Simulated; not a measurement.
# La₃In: energy above relaxed cell and pressure against volume per atom

Results calculated with an electronic-structure code, not measured. Plane-wave density functional theory, PAW datasets, Gaussian smearing 0.05 eV: one cell in which all forces lie under 0.002 eV/angstrom; stress (xx yy zz yz xz xy) and pressure positive in compression; site moments are of spin alone; formation energy from the elements run alike, uncorrected.

Cell of the first row (space group Pm-3m, No. 221):
```
CELL_PARAMETERS angstrom
5.00490 0.00000 0.00000
0.00000 5.00490 0.00000
0.00000 0.00000 5.00490
ATOMIC_POSITIONS crystal
La 0.00000 0.50000 0.50000
La 0.50000 0.50000 0.00000
La 0.50000 0.00000 0.50000
In 0.00000 0.00000 0.00000
```

Settings of every row: paw set soft_2; functional r2SCAN; spin treatment none; moment partition spheres; spin axis none; wave cutoff 500 eV; k mesh 8x8x8; SCF start atoms; lower state search light; symmetry use detected.

Atom first moment, atom hubbard u: 0 on all atoms.

```
row  volume per atom (Å³)  energy above relaxed cell (meV per atom)  pressure (GPa)  formation energy (eV per atom)
  1                31.343                                      6.52           1.726                         -0.3757
  2                31.996                                         ?               ?                               ?
  3                32.535                                      0.03           0.137                         -0.3822
  4                32.649                                         0           0.000                         -0.3822
  5                32.665                                         0          -0.020                         -0.3822
  6                33.302                                      1.64          -0.739                         -0.3806
  7                33.955                                      6.12          -1.413                         -0.3761
  8                34.934                                     17.67          -2.315                         -0.3646
```

Question: what energy above relaxed cell and pressure should row 2 give?

Worked fit of energy above relaxed cell. Take u = (V_r/V)^(2/3) − 1 with V_r = 32.665 Å³ an atom, which is twice the finite (Eulerian) strain; such expansions in the strain, on which the Birch-Murnaghan equation of state is built, carry the rest volume and the bulk modulus. The shown rows have u = 0.02792, 0.00266, 0.00033, 0, -0.01279, -0.02549, -0.04378. Least squares give energy above relaxed cell = −0.001 − 14.39 × u + 8886.6 × u² meV per atom; a straight line predicts inner rows, each left out in turn, worse (root mean square 3.7 against 0.013 meV per atom). The rows lie off it by 0.00, 0.01, 0.00, 0.00, 0.00, -0.02, 0.01. Its lowest point lies at u = 0.0008, or V = 32.63 Å³ an atom, and the curvature there gives the bulk modulus at fixed shape and fractions, B = (4/9)(1 + u)² E″(u)/V = 38.9 GPa. The withheld row has u = 0.01389, so the fit gives −0.001 − 14.39 × (0.01389) + 8886.6 × (0.01389)² = 1.51 meV per atom.

The calculation gave 1.5 meV per atom. The fit lies 0.01 meV per atom (0.057 % of the column's range) above it, one unit of the last digit.

Worked fit of pressure. Take u = (V_r/V)^(2/3) − 1 with V_r = 32.665 Å³ an atom, which is twice the finite (Eulerian) strain; such expansions in the strain, on which the Birch-Murnaghan equation of state is built, carry the rest volume and the bulk modulus. The shown rows have u = 0.02792, 0.00266, 0.00033, 0, -0.01279, -0.02549, -0.04378. Least squares give pressure = −0.0192 + 58.154 × u + 145.96 × u² + 354 × u³ GPa; a parabola predicts inner rows, each left out in turn, worse (root mean square 0.0045 against 0.0011 GPa). The rows lie off it by 0.000, 0.000, 0.000, -0.001, 0.001, 0.000, 0.000. The pressure vanishes at u = 0.0003, or V = 32.65 Å³ an atom, and there the bulk modulus at fixed shape and fractions is B = −V dP/dV = (2/3)(1 + u) dP/du = 38.8 GPa. The withheld row has u = 0.01389, so the fit gives −0.0192 + 58.154 × (0.01389) + 145.96 × (0.01389)² + 354 × (0.01389)³ = 0.818 GPa.

The calculation gave 0.816 GPa. The fit lies 0.002 GPa (0.049 % of the column's range) above it; its largest miss of a shown row is 0.001 GPa.

The other values of row 2: formation energy -0.3807 eV per atom.

Time and hardware: 8 timed runs behind this (r2SCAN single point; inputs of 4 atoms) took 5.1 to 6.5 s of wall time each (median 5.3 s), on 4 threads of Arm Neoverse V2. Launch command: `dft run input.yaml --threads 4 --pin off --max-ram 7168MiB --backend cpu --events-out ev --progress --plain --runs-dir out`. The hosts were shared, and the program was a development build.
